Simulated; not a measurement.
What a trial cell of Na2LuSi relaxes into

Computed with DFT PBE, scalar-relativistic, plane waves, PAW. Cutoff 420 eV, Gaussian smearing, Γ-centred meshes. Cell and atoms relax first on a coarse mesh and then on a finer one. In between, the cell is made exact in the group found at 0.06 Å. In metals the finer mesh still leaves noise of several meV/atom or more. The steps can't lower the symmetry of their start. No spin polarisation.

The guess for Na2LuSi was made by a generator: random cell by space group and Wyckoff sites (P4/mmm, No. 123). Lengths were set from tabulated atomic sizes, so they are only a guess.

```cif
data_structure
_symmetry_space_group_name_H-M 'P 1'
_symmetry_Int_Tables_number 1
_cell_length_a 3.2063
_cell_length_b 3.2063
_cell_length_c 7.5906
_cell_angle_alpha 90.000
_cell_angle_beta 90.000
_cell_angle_gamma 90.000
_cell_volume 78.04
loop_
_atom_site_label
_atom_site_type_symbol
_atom_site_fract_x
_atom_site_fract_y
_atom_site_fract_z
_atom_site_occupancy
Na1 Na 0.50000 0.50000 0.70319 1
Na2 Na 0.50000 0.50000 0.29681 1
Lu1 Lu 0.50000 0.50000 0.00000 1
Si1 Si 0.00000 0.00000 0.50000 1
```

Energies over the elements count from the elements' standard structures at the same level, with no fitted energy shifts.

Q: Describe the relaxed structure.

A: The symmetry stays P4/mmm (No. 123). The volume per atom grows by 34.3 %, from 19.5 to 26.2 Å³. The shortest distance goes from 2.25 Å (Na–Lu) to 3.02 Å (Lu–Lu, Na–Na and Si–Si). The ratio c/a of the conventional cell changes by a factor of 1.61. The energy falls by about 0.94 eV/atom (the start's value is from the coarse mesh). Conventional cell: a = 3.017 Å, c = 11.511 Å. Na has 4 Na at 3.02 Å, 4 Si at 3.13 Å and 1 Lu at 3.47 Å; Lu has 4 Lu at 3.02 Å and 2 Na at 3.47 Å; Si is surrounded by 4 Si at 3.02 Å and 8 Na at 3.13 Å.

```
Na Lu Si
1.0
     3.01739    0.00000    0.00000
     0.00000    3.01739    0.00000
     0.00000    0.00000   11.51090
Na Lu Si
2 1 1
Direct
  0.50000 0.50000 0.69859
  0.50000 0.50000 0.30141
  0.50000 0.50000 0.00000
  0.00000 0.00000 0.50000
```

Q: How does it come out in energy, and is it a metal?

A: The energy over the elements is +0.46 eV/atom and the gap on the 16×16×4 mesh of the 4-atom cell is 0 eV (a metal).

It can't be a ground state, since the elements alone are lower.

The last run used Gaussian smearing of 0.10 eV. The cell is a metal run without spin; a magnetic state may lie lower. A structure relaxed within its symmetry needn't be a true minimum. Another cell of Na2LuSi relaxed alike, in P4/nmm, lies 0.47 eV/atom lower, so this cell isn't the stable form at this level.

Wall-clock times, where recorded: PBE single point (4 atoms), 3 s; PBE cell relaxation (3 runs, 4 to 8 atoms), 65 s to 1.7 min each. They ran on one thread of Arm Neoverse V2. Launch command: `dft run input.yaml --threads 1 --pin off --max-ram 2560MiB --backend cpu --events-out ev --progress --plain --runs-dir out`. This isn't a like-for-like benchmark. The hosts were shared, so the times are rough. The program was a development build.
